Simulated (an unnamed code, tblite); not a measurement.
## A script for HfTeO (GFN1-xTB)

These are simulated results from tblite 0.8.0, not measurements. The cell was built from a prototype and was relaxed with r2SCAN in plane waves (unnamed code). It may be hypothetical. It is a single sheet, repeated along a and b, with vacuum along c. All runs are without spin polarisation.

In-plane lattice: a = 3.546 Å, b = 3.546 Å, γ = 120.0°; thickness between the outer nuclei 2.70 Å. Hf is surrounded by 3 O at 2.17 Å and 3 Te at 2.84 Å; O is surrounded by 3 Hf at 2.17 Å; Te is surrounded by 3 Hf at 2.84 Å.

tblite solves periodic systems at the zone centre alone, so the script builds a cluster of 3×3×1 conventional cells (27 atoms), which folds in a coarse mesh of k points.

Input script:

```python
import json
from ase import Atoms
from ase.build import make_supercell
from ase.units import Bohr, GPa, Hartree
from tblite.interface import Calculator

atoms = Atoms(['Hf', 'O', 'Te'],
              cell=[[3.54636139, 0.0, 0.0], [-1.7731807, 3.07123906, 0.0], [0.0, 0.0, 30.31395841]],
              scaled_positions=[[0.0, 0.0, 0.31055982], [0.333333333, 0.666666667, 0.334611842], [0.666666667, 0.333333333, 0.245507134]],
              pbc=True)
cluster = make_supercell(atoms, [[3, 0, 0], [0, 3, 0], [0, 0, 1]])
calc = Calculator('GFN1-xTB', cluster.numbers, cluster.positions / Bohr, lattice=cluster.cell[:] / Bohr, periodic=cluster.pbc)
calc.set('temperature', 0.02 / Hartree)
calc.set('max-iter', 150)
res = calc.singlepoint()
levels = res.get('orbital-energies') * Hartree
nv = round(res.get('orbital-occupations').sum() / 2)
cells = len(cluster) // len(atoms)
out = {'energy_per_cell': res.get('energy') * Hartree / cells, 'homo': levels[nv - 1], 'lumo': levels[nv],
       'stress': (-res.get('virial') * Hartree / cluster.get_volume() / GPa).tolist(), 'charges': res.get('charges')[:len(atoms)].tolist(), 'electrons': 2 * nv / cells}
json.dump(out, open('results.json', 'w'))
for key, value in out.items():
    print(key, value)
```

Command: `python run.py`.

What it printed:

```
------------------------------------------------------------
  cycle        total energy    energy error   density error
------------------------------------------------------------
      1     -78.11794311561  -7.8208707E+01   1.2656531E+00
      2     -38.58209855301   3.9535845E+01   1.8499275E+00
      3     -79.74922750554  -4.1167129E+01   8.6904657E-01
      4     -86.54333084832  -6.7941033E+00   3.8782440E-01
      5     -87.54969499782  -1.0063641E+00   1.2366453E-01
      6     -86.33588402871   1.2138110E+00   2.9390611E-01
      7     -87.58633225635  -1.2504482E+00   1.6198531E-01
      8     -87.83351410049  -2.4718184E-01   5.1739565E-02
      9     -87.85471181586  -2.1197715E-02   1.5120755E-02
     10     -87.85546358850  -7.5177264E-04   9.3602868E-03
     11     -87.85410294202   1.3606465E-03   1.1266636E-02
     12     -87.85407290369   3.0038322E-05   1.1677056E-02
     13     -87.85569438235  -1.6214787E-03   5.6417252E-03
     14     -87.85608973112  -3.9534877E-04   1.5993524E-03
     15     -87.85611211660  -2.2385481E-05   9.7646940E-04
     16     -87.85612404877  -1.1932169E-05   3.8348197E-04
     17     -87.85612517659  -1.1278150E-06   2.8972273E-04
     18     -87.85612624387  -1.0672810E-06   2.0645510E-04
     19     -87.85612659645  -3.5258185E-07   8.7314581E-05
     20     -87.85612666427  -6.7822313E-08   2.2965361E-05
     21     -87.85612666681  -2.5417108E-09   1.7694652E-05
------------------------------------------------------------

energy_per_cell -265.63188637070294
homo -8.466098305379205
lumo -8.357772123938704
stress [[-0.585782878869192, -1.7101503356538394e-05, 1.0586290808934258e-07], [-1.710150335655627e-05, -0.585802104935242, 1.793153683253322e-08], [1.0586290798349078e-07, 1.7931536876000798e-08, -0.3746914280958476]]
charges [1.063907559451277, -0.8031364734294475, -0.2607674176603118]
electrons 16.0
```

The cycle table is in hartree for the whole cluster, and the lines after it are in eV (the energy for one cell). The printed stress is in GPa and positive in compression, and the pressure is its mean diagonal, here averaged over the vacuum too.

GFN1-xTB gives a gap of 0.11 eV. On the same cell, plane-wave PBE (unnamed code, 12×12×1 k points and the special points) gives no gap at the points read and r2SCAN a gap of 0.19 eV; on shared hosts these took about 28 and 63 core-seconds on the 3-atom cell. Spin-orbit coupling, left out in all these runs, can cut or reorder the gap by tenths of an eV, up to about 1 eV with Pb or Bi. xTB was fitted to molecules, so gaps, charges and pressures of solids can be far off, and the gap also depends on the size of the cluster.

xTB was fitted mostly to molecules, and a small cluster samples few k points, so gaps, pressures and kinks along a curve can be far from a solid's.

Spin-orbit coupling is left out, which matters wherever the heavy atoms make up the band edges.
